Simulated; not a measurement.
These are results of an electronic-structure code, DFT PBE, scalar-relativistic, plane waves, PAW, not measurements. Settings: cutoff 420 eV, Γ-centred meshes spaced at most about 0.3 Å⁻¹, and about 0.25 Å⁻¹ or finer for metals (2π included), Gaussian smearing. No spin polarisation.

The zero of energy is the elements' standard structures at the same level; no fitted shifts are applied.

These are static total energies at zero pressure. The comparison covers the computed candidates alone. The reference form of As is held partly by dispersion forces, which this level lacks.

A search for Sr2Ge2As gave 7 distinct relaxed structures. Coordination counts As or Ge atoms around Sr (for each partner element, those within 1.25 times its shortest distance or 1.15 times the sum of covalent radii, where it is the nearest in units of that sum or under 1.3). Cells relaxed within their symmetry can be saddle points.

Task: Which structure of Sr2Ge2As came out lowest?

Result: The one with space group P-3m1 (No. 164), reached from: Pr2SeO2 type (P-3m1). It has a = 4.281 Å, c = 9.441 Å, 30.0 Å³/atom, no gap on the mesh. Sr has 3 As at 3.04 Å and 4 Ge at 3.43–3.49 Å; Ge is surrounded by 3 Ge at 2.66 Å and 4 Sr at 3.43–3.49 Å; As has 6 Sr at 3.04 Å. Its energy over the elements is −0.65 eV/atom. It lies below the elements, which doesn't yet make it stable against other compounds or structures. An observed structure of this formula, if there is one, may be missing.

```cif
data_structure
_symmetry_space_group_name_H-M 'P-3m1'
_symmetry_Int_Tables_number 164
_cell_length_a 4.2815
_cell_length_b 4.2815
_cell_length_c 9.4410
_cell_angle_alpha 90.000
_cell_angle_beta 90.000
_cell_angle_gamma 120.000
_cell_volume 149.88
loop_
_atom_site_label
_atom_site_type_symbol
_atom_site_symmetry_multiplicity
_atom_site_Wyckoff_symbol
_atom_site_fract_x
_atom_site_fract_y
_atom_site_fract_z
_atom_site_occupancy
Sr1 Sr 2 d 0.33333 0.66667 0.18824 1
Ge1 Ge 2 d 0.33333 0.66667 0.55143 1
As1 As 1 a 0.00000 0.00000 0.00000 1
```

Task: How much higher is the Cmmm structure with 26.4 Å³/atom and coordination Sr 10 (reached from: Tb2CdNi2 type (Cmmm))?

Result: 14 meV/atom. It has no gap on its mesh. It holds Ge–Ge chains (shortest 2.58 Å).

Task: How much higher is the I4/mmm structure with 29.4 Å³/atom and coordination Sr 5 (reached from: Er2Mg2Ru type (I4/mmm))?

Result: 0.48 eV/atom. It has no gap on its mesh. It holds Ge–Ge pairs (shortest 2.46 Å).

Some types were kept out of the candidates beforehand, so the set may lack a known form.
